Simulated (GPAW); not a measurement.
Crystal: CuO.

```xyz
4
Lattice="3.1795 0.0000 0.0000 -1.5898 2.7536 0.0000 0.0000 0.0000 4.4315" Properties=species:S:1:pos:R:3 pbc="T T T"
Cu    0.0000    0.0000    0.0000
Cu    0.0000    0.0000    2.2157
O     0.0000    1.8357    1.1079
O     1.5898    0.9179    3.3236
```

Measurements of this composition are mostly on another form, of space group No. 15.

Base run:

- Program: GPAW 26.7.0
- Functional: PBEsol
- Potentials or basis: PAW data sets generated in the run's folder for this functional
- Cutoff: 800 eV
- Basis: pw
- k mesh: 7 × 7 × 5
- Occupations: fermi-dirac, width 0.05 eV
- Spin: no spin polarisation
- Hubbard terms: Cu d U = 3 eV

Its results: pressure -2.4 GPa.

Task: The run is repeated on the same cell with these changes: hubbard terms from Cu d U = 3 eV to Cu d U = 5 eV. What comes out?

Result: Pressure -3.2 GPa.

Caveats: the run has no spin polarisation; U without spin polarisation on a metal has little footing.

Not every run made on this cell is shown here.

Timing: of two timed runs behind this (PBEsol+U band structure; inputs of 4 atoms), the shorter took 2.4 min of wall time and the longer 2.5 min, on one thread of Arm Neoverse V1. The hosts were shared with other jobs.
